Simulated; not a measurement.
A 10-atom cell of Ga2O3 built on the corundum structure (relaxed group R-3c), relaxed with r2SCAN: it is trigonal, R-3c (No. 167); conventional cell a = 4.985 Å, c = 13.442 Å, 9.64 Å³ an atom. Around Ga lie 6 O at 1.93–2.07 Å; around O lie 4 Ga at 1.93–2.07 Å. The primitive cell holds 10 atoms in 96.41 Å³. The calculation is spin-unpolarised, and the structure need not be a phase that has been made.

Computed values: HSE06 (4×4×4) gives a least gap of 4.62 eV and a least direct gap of 4.87 eV. PBEsol's static dielectric constant, on its own cell and averaged over directions, is 15.0.

**What is the density?** The cell holds 4 Ga, 6 O: M = 4×69.723 + 6×15.999 = 374.89 u in V = 96.41 Å³. ρ = 1.66054 × M/V = 1.66054 × 374.89/96.41 = 6.457 g/cm³, for the static r2SCAN lattice.

**At what wavelength does absorption set in by HSE06, excitons left aside?** λ = 1239.84 eV nm/E: 268 nm for the least gap, where it needs phonons and is weak, and 255 nm for direct transitions. That lies in the ultraviolet, so by this gap the crystal is transparent to visible light.

**As a gate dielectric 5 nm thick, what equivalent oxide thickness and capacitance would it have, with 3.9 for amorphous SiO₂?** EOT = t × 3.9/κ = 5 × 3.9/15.0 = 1.30 nm; C/A = ε₀κ/t = 8.854 × 15.0/5 = 26.6 fF/µm². This takes the ideal crystal's mean κ, without interface layers; the tensor is anisotropic (13.1, 13.1, 18.9), so an oriented film differs.

The meshes of the hybrids are coarse, so their gaps aren't converged to the digits shown.

For a response run the program warns that the ground state's bands aren't all converged, so ε∞ carries an extra error.

Timing: 6 timed runs behind this needed 6 to 48 s of wall time each (median 38 s), on 2 threads of AMD EPYC 7R13 (Zen 3), plus one NVIDIA H100 GPU for 2 of the runs. Of these: PBE band structure, 6 s on 2 threads; PBE relaxation, 34 s on 2 threads; HSE06 single point, 42 s on one NVIDIA H100 GPU, with 2 threads; r2SCAN relaxation, 48 s on 2 threads. Each time covers all that its run computed. The hosts were shared, and the program was a development build.
